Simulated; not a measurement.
Notes on MgAu

```xyz
2
Lattice="3.5039 0.0000 0.0000 0.0000 3.5039 0.0000 0.0000 0.0000 3.5039" Properties=species:S:1:pos:R:3 pbc="T T T"
Au    0.0000    0.0000    0.0000
Mg    1.7519    1.7519    1.7519
```

Single point with PBE, no spin polarisation. Cutoff 420 eV, PAW datasets, 10×10×10 Γ-centred k mesh, fermi-dirac filling (width 0.1 eV).

Task: Is the cell too large or too small?

Result: The pressure is -9.4 GPa (compression positive), so with the atoms held at these fractions the cell would first shrink.

Task: Which element gives electrons and which takes them?

Result: Bader charges in e: Mg +1.53, Au -1.53. In the mean Mg gives up most and Au takes most.

Task: Is it stable against the elements?

Result: -0.49 eV an atom against the elements' usual phases (free molecules for gases, crystals otherwise, with no correction for O₂ or N₂), so it is bound against them; other compounds may still compete. Relaxing would lower it.

Task: What do density and ELF say about some of the short contacts?

Result: Au–Mg at 3.03 Å: least valence density 0.11 e/Å³ and ELF 0.12 there. Au–Au at 3.50 Å: least valence density 0.13 e/Å³ and ELF 0.18 there. Mg–Mg at 3.50 Å: least valence density 0.07 e/Å³ and ELF 0.26 there. These are pseudo-fields; inside the PAW spheres they differ from the all-electron ones.

Task: What happens at the Fermi level?

Result: It is a metal, with about 0.65 states/eV a cell as the mean within 0.25 eV of the Fermi level.

Origin: a known structure type with other elements, at an estimated volume, so it need not be a known compound.

The run behind this (2 atoms in its input) took 11 s of wall time on one thread (processor not recorded). The program was a development build.
